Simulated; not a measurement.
This guess for Ba2Ho3Te is about to be relaxed.

```
CELL_PARAMETERS angstrom
3.25916 1.88168 5.12619
-3.25916 1.88168 5.12619
0.00000 -3.76335 5.12619
ATOMIC_POSITIONS crystal
Ba 0.62681 0.62681 0.62681
Ba 0.37319 0.37319 0.37319
Ho 0.00000 0.50000 0.00000
Ho 0.50000 0.00000 0.00000
Ho 0.00000 0.00000 0.50000
Te 0.00000 0.00000 0.00000
```

All numbers below come from an electronic-structure code, DFT PBE, scalar-relativistic, plane waves, PAW, and for the lanthanide a 4f-in-core norm-conserving potential. Cutoff 690 eV, Gaussian smearing, Γ-centred meshes. Cell and atoms relax first on a coarse mesh, the cell is then made exact in the group found at 0.06 to 0.08 Å, and last on a converged mesh; the steps can't lower the symmetry of their start. No spin polarisation.

A guess keeps its type if space group and coordination stay and the shape of the cell changes little (axis ratios within about 15 %, angles within 6°); the volume may change.

Question: Does this structure survive the relaxation?

Answer: It keeps its type. The symmetry stays R-3m (No. 166). The volume per atom grows by 19.1 %, from 31.4 to 37.4 Å³. The shortest distance goes from 3.18 Å (Ho–Te) to 3.34 Å (Ho–Te). The ratio c/a of the conventional cell changes by a factor of 0.97. Counting neighbours within 15 % of an atom's shortest distance, the start has Ba 16, Ho 6, Te 6 and the end Ba 16, Ho 6, Te 6.

Energies over the elements count from the elements' standard structures at the same level, with no fitted energy shifts.

Question: At what energy does it end?

Answer: −0.21 eV/atom.

The last run used a 6×6×6 mesh for its 6-atom cell and Gaussian smearing of 0.10 eV. Spin–orbit coupling, which can matter for Te, is left out. The reference form of Te is held partly by dispersion forces, which this level lacks. A structure relaxed within its symmetry needn't be a true minimum. Another cell of the same search, in P-3m1, lies 23 meV/atom lower, so this cell isn't the stable form at this level.

The lanthanide is trivalent by construction, without f bands, f moments or other valences. The reference runs of the other elements, and any phases without the lanthanide, used 420 eV, which shifts energies against them by under 10 meV/atom. The lanthanide's reference is the lowest of its hcp, dhcp and fcc cells.

Run times: 3 of the runs behind this (PBE cell relaxation; inputs of 6 atoms) took 30 s to 4.1 min of wall time each, on one thread of Arm Neoverse V2. Launch command: `dft run input.yaml --threads 1 --pin off --max-ram 2816MiB --backend cpu --events-out ev --progress --plain --runs-dir out`. The hosts were shared with other jobs. The program was a development build.
